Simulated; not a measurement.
A single-point run of the program (plane waves, PAW) on Ba3PbO built on the antiperovskite prototype, with the lines that name the functional removed. The geometry is the r2SCAN minimum.

```yaml
crystal:
  lattice:
    - [5.48661, 0.00000, 0.00000]
    - [0.00000, 5.48661, 0.00000]
    - [0.00000, 0.00000, 5.48661]
  atoms:
    - { symbol: Pb, position: [0.00000, 0.00000, 0.00000] }
    - { symbol: O, position: [0.50000, 0.50000, 0.50000] }
    - { symbol: Ba, position: [0.50000, 0.50000, 0.00000] }
    - { symbol: Ba, position: [0.50000, 0.00000, 0.50000] }
    - { symbol: Ba, position: [0.00000, 0.50000, 0.50000] }
```

```
scf.n_extra_bands = 5 over 25 filled bands (N_el = 50.0): the run solves 30 bands
Crystal: 5 atoms, lattice volume = 165.163 Å³
Basis set: ecut = 420 eV, 3239 PW (Γ)
Symmetry: 48 space group operations
Space group: Pm-3m (ITA 221)
k-points: 20 of 216
preconditioner: auto → Resta (q_TF=auto, 2.236 Å⁻¹)  ε∞=3.4  [σ=0.020 eV  ℏωp=19.2 eV]
SCF 1 converged in 7 iterations: F = -29501.216907 eV  dr2 = 3.27e-9
SCF converged after 7 iterations
Free energy (F): -29501.216907 eV
Internal energy: -29501.216304 eV  (E = F + TS)
E sigma→0 (E₀):  -29501.216605 eV
Entropy (-TS):   -0.000604 eV (-0.121 meV/atom)
Fermi energy:    9.119482 eV
--- Stress (GPa, compression-positive) ---
       -2.901326       0.000000       0.000000
        0.000000      -2.901326       0.000000
        0.000000       0.000000      -2.901326
  P = ⅓ Tr σ = -2.9013 GPa (-29.013 kbar)
--- Band table (eV; the first three rows and the last of 20) ---
  k-point 0: bands = […, 6.2875, 6.2875, 6.2875, 8.9198, 8.9198, 9.1663, 9.1663, 9.1663, 9.5784, 9.5784, …]
  k-point 1: bands = […, 5.9474, 6.2607, 6.2607, 8.1603, 8.9150, 8.9150, 9.1595, 9.2363, 9.5294, 9.9670, …]
  k-point 2: bands = […, 5.3425, 6.2139, 6.2139, 7.2645, 8.6103, 8.6103, 9.4053, 9.7980, 10.1560, 10.7960, …]
  k-point 19: bands = […, 4.7311, 4.7311, 4.7311, 8.9539, 8.9539, 8.9539, 9.9612, 9.9612, 9.9612, 11.1843, …]
```

Levels at the listed points, from bands.tsv (eV from the Fermi energy, bands near the gap, counted from 0):
```tsv
# k_distance	band_20	band_21	band_22	band_23	band_24	band_25	band_26	band_27	band_28
# fermi_ev = 9.119482
# [0, 0, 0] at k_distance = 0.000000
# [0, 0.5, 0] at k_distance = 0.572593
# [0.5, 0.5, 0] at k_distance = 1.145185
# [0.5, 0.5, 0.5] at k_distance = 1.717778
# [0, 0.1, 0] at k_distance = 2.648130
# levels_relative_to = fermi_ev
0.000	-2.832	-2.832	-0.200	-0.200	0.047	0.047	0.047	0.459	0.459
0.573	-2.926	-2.926	-2.199	-0.631	-0.631	0.394	1.198	1.962	2.007
1.145	-4.216	-3.031	-1.288	-1.288	-1.145	1.627	1.627	2.056	2.056
1.718	-4.388	-4.388	-0.166	-0.166	-0.166	0.842	0.842	0.842	2.065
2.648	-2.842	-2.842	-0.537	-0.112	-0.071	-0.071	0.073	0.307	0.623
```
In order the rows are Γ, X, M, R, Γ–X (0.20).

Problem. Which level of theory was used?
A. PBE0
B. PBE
C. r2SCAN
D. LDA

Solution. D. LDA. There is no exchange loop, so no exact exchange. The strong tension on the r2SCAN cell fits LDA, which tends to smaller cells. LDA gives no gap: the lowest nominally empty band dips 0.12 eV below the top of the last filled one (its bottom at Γ–X (0.20 of the way from Γ), the top at Γ), so the cell is a metal or semimetal at this level. Within one family of functionals the choice rests on the size of the gap and stress, not on a line of the log.

Run as `dft run input.yaml --threads 2 --pin off --max-ram 20275MiB --backend cpu --events-out ev --progress --plain --runs-dir out`. It took 3.2 s on 2 threads of AMD EPYC 7R13 Processor (Zen 3) (shared host), load about 2.1 per core; peak host memory 0.65 GiB.

The cell comes from a prototype generator: it can be a known phase or a hypothetical one. Spin polarisation is off.

Spin-orbit coupling is left out, which matters wherever the heavy atoms make up the band edges.
